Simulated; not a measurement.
# Levels of theory for B4SbP3 (ordering on zincblende)

All numbers come from an electronic-structure code. No magnetic order. The prototype was imposed, so other structures may be more stable.

Structure: B4SbP3 as one 8-atom ordering (P-43m) on the zincblende lattice, at its r2SCAN minimum. Space group P-43m (No. 215), cubic; a = 4.716 Å in the conventional setting, 13.11 Å³ an atom. P is surrounded by 4 B at 2.00 Å; B is surrounded by 3 P at 2.00 Å and 1 Sb at 2.17 Å; Sb is surrounded by 4 B at 2.17 Å.

```xyz
8
Lattice="4.7160 0.0000 0.0000 0.0000 4.7160 0.0000 0.0000 0.0000 4.7160" Properties=species:S:1:pos:R:3 pbc="T T T"
P     2.3580    0.0000    0.0000
B     1.1055    3.6105    3.6105
P     0.0000    2.3580    0.0000
B     3.6105    1.1055    3.6105
P     0.0000    0.0000    2.3580
B     3.6105    3.6105    1.1055
Sb    2.3580    2.3580    2.3580
B     1.1055    1.1055    1.1055
```

Relaxed lattice by functional, symmetry kept:

| functional | k mesh | a (Å) | volume (Å³/atom) |
| --- | --- | --- | --- |
| PBE | 6×6×6 | 4.730 | 13.23 |
| r2SCAN | 6×6×6 | 4.716 | 13.11 |

Band edges at fixed r2SCAN geometry:

| level | k mesh | gap (eV) | kind | edges | least direct gap (eV) | rough cost |
| --- | --- | --- | --- | --- | --- | --- |
| PBE | 6×6×6 | 0.93 | indirect | Γ → Γ–X (0.33) | 0.98 | 9 core-seconds |
| PBE+SOC | 6×6×6 | 0.87 | indirect | Γ → Γ–X (0.35) | 0.92 | 30 core-seconds |
| r2SCAN | 6×6×6 | 1.07 | indirect | Γ → Γ–X (0.35) | 1.13 | 10 core-seconds |
| HSE06 | 4×4×4 | 1.57 | indirect | Γ → Γ–X (0.35) | 1.63 | 120 core-seconds |
| PBE0 | 4×4×4 | 2.25 | indirect | Γ → Γ–X (0.35) | 2.31 | 120 core-seconds |

PBE, PBE+SOC: smearing of 0.02 eV; the others have fixed occupations.
Wave cutoffs: 420 eV, 500 eV (r2SCAN).
Points off the special ones are mesh points or PBE's searched band edges, reused at the other levels.
Costs come from shared machines and give only the order; PBE's includes the band path. The runs had 4 threads of Intel(R) Xeon(R) Platinum 8488C (Sapphire Rapids), with other jobs on the host.

HSE06 gives an indirect gap of 1.57 eV, from Γ to Γ–X (0.35 of the way from Γ); the least direct gap is 1.63 eV at Γ. Spin-orbit coupling changes the PBE gap by -0.062 eV, to 0.87 eV; at Γ the threefold valence level splits into a fourfold and a twofold level 0.21 eV apart, the fourfold one on top.

r2SCAN covers 21 % of the step from PBE to HSE06, while HSE06 needs about 12 times r2SCAN's rough cost (on a coarser mesh). Spin-orbit coupling moves the least or the direct gap by up to 0.06 eV, so it is at the margin where a tenth of an eV counts. All these functionals give a gap of the same kind, indirect.

r2SCAN (ground state on 4×4×4): The electronic dielectric tensor ε∞ is 9.54 in all directions. Born charges, averaged over directions: P +0.56, B -0.69, Sb +1.09 e.

Only the levels marked +SOC include spin-orbit coupling.
